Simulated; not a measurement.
Cubic X2O3: space group Pn-3m, simple cubic cell, positions in fractions of the edge: X (0.25 0.25 0.25), (0.75 0.75 0.25), (0.75 0.25 0.75), (0.25 0.75 0.75); O (0.5 0 0), (0 0.5 0), (0 0 0.5), (0.5 0.5 0), (0.5 0 0.5), (0 0.5 0.5).

A crystal in the cubic X2O3 (oxygen-deficient fluorite) structure was computed with PBE (plane waves, PAW datasets (generated soft set 1); cutoff 420 eV), no spin polarisation, no spin–orbit coupling, Fermi–Dirac smearing of 0.061 eV, k-spacing 0.06 Å⁻¹. It has a₀ = 4.493 Å and B₀ = 228 GPa.

Which is it?
A. Sb2O3
B. Rb2O3
C. Br2O3
D. Co2O3
E. Ni2O3

D. The five: Co2O3 4.493 Å, 228 GPa; Sb2O3 5.399 Å, 110 GPa; Br2O3 5.281 Å, 89 GPa; Ni2O3 4.579 Å, 201 GPa; Rb2O3 6.455 Å, 16.0 GPa.

Model structures, not the usual forms at ambient conditions (metastable or hypothetical): Co2O3, Sb2O3, Br2O3, Ni2O3, Rb2O3. Spin polarisation is left out, and a magnetic state may lie lower for Co2O3, Ni2O3, Rb2O3.
